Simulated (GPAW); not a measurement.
The system is RuN.

```
Ru N
1.0
     0.00000    2.44744    2.44744
     2.44744    0.00000    2.44744
     2.44744    2.44744    0.00000
Ru N
1 1
Direct
  0.00000 0.00000 0.00000
  0.25000 0.25000 0.25000
```

The cell comes from a database or a generator and needn't be the stable form of this composition.

Base run:

| Property | Result |
| --- | --- |
| Program | GPAW 26.7.0 |
| Functional | LDA |
| Potentials or basis | the program's PAW data sets (release 1.2.1) made for this functional |
| Cutoff | 600 eV |
| Basis | pw |
| k mesh | 7 × 7 × 7 |
| Occupations | gaussian, width 0.05 eV |
| Spin | collinear spin, ferromagnetic start |
| Starting moments | [5.0, 0.0] μB |
| Hubbard terms | Ru d U = 6 eV |

Its results: pressure -9.4 GPa; site moments Ru +3.62; N +0.10 μB.

Task: The run is repeated on the same cell with these changes: start of the occupation matrix from random to atoms; fixed moment from none to 5 μB. What comes out?

Result: Pressure 6.1 GPa; site moments Ru +4.05; N +0.29 μB.

Caveats: the cutoff is short for stress and forces, so pressures can be off by a GPa or more; the occupation matrix was held by a function in the script for the first cycles and then freed (some runs); the end state hangs on it (some runs); the total moment is fixed, so each spin has its own Fermi level (some runs).

Time and hardware: of two timed runs behind this (inputs of 2 atoms), the shorter needed 8.6 s of wall time and the longer 17 min, on one thread of Intel Xeon 6975P-C (Granite Rapids) or Intel Xeon at 2.5 GHz (Skylake/Cascade Lake). The hosts were shared with other jobs.
